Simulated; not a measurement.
Tubes are rolled from the relaxed SnS monolayer (P3m1, bond 2.61 Å, gap on the mesh 2.32 eV), with Sn inside where it is buckled; atoms and period are relaxed, and energies count from the flat sheet.

These are results of DFT PBE, scalar-relativistic, plane waves, PAW, not measurements.

Cutoff 420 eV, Gaussian smearing of 0.05 eV, energies at zero smearing, symmetry of each start kept, no spin polarisation.

| start | atoms | k mesh | excess energy (meV/atom) | period (Å) | mean diameter (Å) | gap on the mesh (eV) | highest filled level or Fermi level under vacuum (eV) |
| --- | --- | --- | --- | --- | --- | --- | --- |
| (6,0) | 24 | 1×1×7 | 201.8 | 6.454 | 7.96 | 0.86 | 5.69 |
| (5,5) | 20 | 1×1×12 | 89.7 | 3.872 | 10.42 | 1.67 | 6.03 |

The gap is read on a mesh, which can miss the band edges, so it can be too wide.

Cost: 2 runs of about 52 core-minutes in all, on Arm Neoverse V1 (shared hosts).